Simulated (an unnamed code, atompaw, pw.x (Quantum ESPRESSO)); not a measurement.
**copper: does the PAW (atompaw) potential hold in the solid?**

* Element: Cu
* Generator: atompaw 4.2.0.5
* Type: PAW
* Functional: LDA (PW92)
* Relativity: scalar-relativistic
* Frozen core: [Ne]
* Valence charge: 19
* Reference configuration: 3s2 3p6 3d10 4s1 4p0
* Partial waves: 3s (bound): rc 1.10 bohr; 4s (bound): rc 1.45 bohr; 3p (bound): rc 1.10 bohr; 4p (bound, empty): rc 1.45 bohr; 3d (bound): rc 1.45 bohr; 3d channel at 0.85 Ry: rc 1.45 bohr
* Local potential: troulliermartins scheme with l = 3 at 0 Ry, radius 1.45 bohr
* Core correction: smooth core density matched at 1.05 bohr
* Augmentation charge: gaussian compensation charge, radius 1.35 bohr; PAW radius 1.45 bohr; waves and projectors: custom rrkj gramschmidtortho

Crystal test: fcc Cu in pw.x 7.5, no spin, 16³ k-points, Fermi–Dirac smearing 0.01 Ry, cutoffs 170/900 Ry. The reference is all-electron LAPW (unnamed code) with the same functional, mesh and smearing; V0 and B0 come from Birch–Murnaghan fits to the pressures at five volumes. Errors are pseudo minus all-electron; Δ is the rms difference of the E(V) curves that follow from these fits, minima aligned, over ±6 % about the mean V0. Mesh and smearing are coarse, so the numbers serve the comparison and aren't converged zero-temperature values; the lattice is a test structure that the element need not adopt.

All-electron: a0 = 3.519 Å (V0 = 10.89 Å³/atom), B0 = 188.6 GPa.

**Question.** How far does the potential miss the all-electron equation of state?

**Answer.** mean pressure error (GPa): -2.88; a0 (Å): 3.501; a0 error (%): -0.51; B0 error (%): +3.0; Δ (meV/atom): 6.9. This is a poor potential for the solid.

| V (Å³/atom) | P all-electron (GPa) | P pseudo (GPa) |
| --- | --- | --- |
| 10.381 | 10.23 | 6.91 |
| 10.654 | 4.41 | 1.34 |
| 10.927 | -0.60 | -3.44 |
| 11.200 | -4.91 | -7.55 |
| 11.473 | -8.61 | -11.13 |

**Question.** At the middle volume, how do free energy and pressure move when the wave cutoff is lowered (ecutrho held at 900 Ry)?

**Answer.**

```
cutoff (Ry)  shift of F (meV/atom)  shift of P (GPa)
         76                 +146.3             -1.89
        102                  +49.4             -2.71
        136                   +8.1             +0.24
```

Input at the middle volume:

```
&control
  calculation='scf', prefix='x', pseudo_dir='./', outdir='./tmp', tstress=.true., disk_io='none'
/
&system
  ibrav=0, nat=1, ntyp=1, ecutwfc=170, ecutrho=900, nbnd=18,
  occupations='smearing', smearing='fd', degauss=0.01
/
&electrons
  conv_thr=1e-09, mixing_beta=0.4, electron_maxstep=70
/
ATOMIC_SPECIES
Cu 1.0 Cu.UPF
CELL_PARAMETERS angstrom
  0.00000000 1.76126072 1.76126072
  1.76126072 0.00000000 1.76126072
  1.76126072 1.76126072 0.00000000
ATOMIC_POSITIONS crystal
Cu 0.0000 0.0000 0.0000
K_POINTS automatic
16 16 16 0 0 0
```

```bash
pw.x < Cu.scf.in > Cu.scf.out
```

Lines of the output:

```
Message from routine setup:
     using ibrav=0 with symmetry is DISCOURAGED, use correct ibrav instead
     lattice parameter (alat)  =       4.7069  a.u.
     unit-cell volume          =      73.7391 (a.u.)^3
     number of electrons       =        19.00
     number of Kohn-Sham states=           18
     kinetic-energy cutoff     =     170.0000  Ry
     charge density cutoff     =     900.0000  Ry
     scf convergence threshold =      1.0E-09
     Exchange-correlation= SLA PW NOGX NOGC
     number of k points=   145  Fermi-Dirac smearing, width (Ry)=  0.0100
     iteration #  1     ecut=   170.00 Ry     beta= 0.40
     total energy              =    -481.65528050 Ry
     estimated scf accuracy    <       0.05183170 Ry
     iteration #  2     ecut=   170.00 Ry     beta= 0.40
     total energy              =    -481.69167436 Ry
     estimated scf accuracy    <       0.01076486 Ry
     iteration #  3     ecut=   170.00 Ry     beta= 0.40
     total energy              =    -481.71063147 Ry
     estimated scf accuracy    <       0.01222252 Ry
     iteration #  4     ecut=   170.00 Ry     beta= 0.40
     total energy              =    -481.73789061 Ry
     estimated scf accuracy    <       0.01416213 Ry
     iteration #  5     ecut=   170.00 Ry     beta= 0.40
     total energy              =    -481.74413482 Ry
     estimated scf accuracy    <       0.00032455 Ry
     iteration #  6     ecut=   170.00 Ry     beta= 0.40
     total energy              =    -481.74629431 Ry
     estimated scf accuracy    <       0.00019592 Ry
     iteration #  7     ecut=   170.00 Ry     beta= 0.40
     total energy              =    -481.74634226 Ry
     estimated scf accuracy    <       0.00003826 Ry
     iteration #  8     ecut=   170.00 Ry     beta= 0.40
     total energy              =    -481.74638302 Ry
     estimated scf accuracy    <       0.00000094 Ry
     iteration #  9     ecut=   170.00 Ry     beta= 0.40
     total energy              =    -481.74638440 Ry
     estimated scf accuracy    <       0.00000109 Ry
     iteration # 10     ecut=   170.00 Ry     beta= 0.40
     total energy              =    -481.74638492 Ry
     estimated scf accuracy    <          6.8E-09 Ry
     iteration # 11     ecut=   170.00 Ry     beta= 0.40
     total energy              =    -481.74638493 Ry
     estimated scf accuracy    <          3.2E-09 Ry
     iteration # 12     ecut=   170.00 Ry     beta= 0.40
     the Fermi energy is    17.2679 ev
!    total energy              =    -481.74638493 Ry
     estimated scf accuracy    <          8.4E-10 Ry
     smearing contrib. (-TS)   =      -0.00136065 Ry
     convergence has been achieved in  12 iterations
          total   stress  (Ry/bohr**3)                   (kbar)     P=      -34.40
     Message from routine punch:
     Nothing written, as per user request (disk_io='none')
```

The run at the middle volume (145 k-points, 12 iterations) took about 3.6 min on one core of a shared host (Intel(R) Xeon(R) Platinum 8175M CPU @ 2.50GHz, 96 threads, 755 GiB, load 45).
